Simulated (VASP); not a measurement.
Set up this calculation in VASP 6.6.1, as the native input.

- Task: single point
- Functional: LDA
- Potentials or basis: VASP PAW LDA potentials, release 64 (B, P)
- Cutoff: 520 eV
- k mesh: 12 × 12 × 1
- Occupations: gaussian, width 0.02 eV
- Spin: no spin polarisation
- Dipole correction: yes
- Further INCAR settings: ALGO = Normal; EDIFF = 1e-06; NBANDS = 11

The structure of BP lies in POSCAR:

```
BP
1.0
    3.1793432171      0.0000000000      0.0000000000
   -1.5896716086      2.7533919934      0.0000000000
    0.0000000000      0.0000000000     28.0000000000
B P
1 1
Direct
    0.3333333333      0.6666666667      0.4999979402
    0.6666666667      0.3333333333      0.5000020598
```

The cell was built by a generator and needn't be a form met in nature.

The input as run:

INCAR

```
SYSTEM = BP
  PREC = Accurate
  ENCUT = 520
  EDIFF = 1E-6
  ISMEAR = 0
  SIGMA = 0.02
  LREAL = .FALSE.
  LASPH = .TRUE.
  NELM = 100
  ALGO = Normal
  ISIF = 2
  LWAVE = .FALSE.
  LCHARG = .FALSE.
  LDIPOL = .TRUE.
  IDIPOL = 3
  DIPOL = 0.5 0.5 0.500
  NBANDS = 11
```

KPOINTS

```
Automatic mesh
0
G
  12 12 1
  0 0 0
```

Potentials or basis: VASP PAW LDA potentials, release 64 (B, P).

Command:

```bash
$ cat potpaw_LDA.64/B/POTCAR potpaw_LDA.64/P/POTCAR > POTCAR
$ mpirun -np 1 vasp_std > vasp.out
```

It gave:

| Item | Value |
| --- | --- |
| Band gap on the k mesh | 0.82 eV, direct |

Wall time 39 s on 1 thread of Intel(R) Xeon(R) Platinum 8488C (Sapphire Rapids), with other jobs on the host, peak memory 0.27 GiB.
